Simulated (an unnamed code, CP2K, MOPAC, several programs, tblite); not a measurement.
Energy against volume for K₂PdBr₆ in the vacancy-ordered double perovskite structure, at fixed shape and fractional coordinates, computed by several methods (PBE and r2SCAN, where shown, with plane waves in the unnamed code); the cell shown is that of r2SCAN. With free coordinates or axes held, a curve is too stiff, and on another method's shape its minimum isn't the method's own volume. It is cubic, Fm-3m (No. 225); a = 10.334 Å in the conventional setting, 30.65 Å³ an atom. Around K lie 12 Br at 3.65 Å; around Pd lie 6 Br at 2.48 Å; around Br lie 1 Pd at 2.48 Å and 4 K at 3.65 Å. Spin-unpolarised throughout. Whether this structure exists isn't addressed. Energies count from each curve's lowest point; fits are third-order Birch-Murnaghan.

```
K Pd Br
1.0
     0.00000    5.16697    5.16697
     5.16697    0.00000    5.16697
     5.16697    5.16697    0.00000
K Pd Br
2 1 6
Direct
  0.25000 0.25000 0.25000
  0.75000 0.75000 0.75000
  0.00000 0.00000 0.00000
  0.24035 0.75965 0.75965
  0.24035 0.75965 0.24035
  0.75965 0.24035 0.75965
  0.75965 0.24035 0.24035
  0.75965 0.75965 0.24035
  0.24035 0.24035 0.75965
```

PBE/SZV (CP2K), on the shape of the cell shown:
```
V (Å³/atom)  E (meV/atom)
     26.976        260.34
     28.815        138.16
     30.655         62.28
     32.494         19.37
     34.333          0.00
```
This method gives a far smaller gap than DFT in a full basis, or none.
The lowest point is an end point, so the minimum isn't bracketed.

GFN2-xTB (tblite), on the shape of the cell shown, as a cluster of 36 atoms at the zone centre:
```
V (Å³/atom)  E (meV/atom)
     26.976         33.14
     28.815          4.21
     30.655          1.35
     32.494          0.00
     34.333         29.91
```
The points scatter about a smooth fit, so no fit is quoted.

Problem. r2SCAN, on the shape of its own relaxed cell, gives
```csv
V (Å³/atom),E (meV/atom)
28.815,13.22
29.735,3.08
30.655,0.00
31.574,2.79
32.494,10.47
```
What equilibrium volume and bulk modulus follow?

Solution. V₀ = 30.65 Å³ an atom and B₀ = 34 GPa.

light PBE (260 eV, its own mesh), on the shape of the cell shown:
```csv
V (Å³/atom),E (meV/atom)
28.202,64.73
29.428,42.02
30.655,33.15
31.881,0.00
33.107,23.30
34.333,32.89
```
The points scatter about a smooth fit, as a low cutoff and a light mesh can make them, so no fit is quoted.

PM7 (MOPAC), on the shape of the cell shown, as a cluster of 36 atoms at the zone centre:
```tsv
V (Å³/atom)	E (meV/atom)
26.976	13.35
28.815	0.00
30.655	27.96
32.494	81.10
34.333	147.12
```
V₀ = 28.36 Å³ an atom and B₀ = 62 GPa.

The runs are scalar-relativistic, without spin-orbit coupling.

Wall times, where recorded: PBE single point in the unnamed code (6 runs, 9 atoms), 0.76 to 1.4 s each on 2 threads; r2SCAN single point in the unnamed code (5 runs, 9 atoms), 7.7 to 8.9 s each on 2 threads. They ran on Arm Neoverse V2. Each time covers all that its run computed. The hosts were shared, and the unnamed code was a development build.
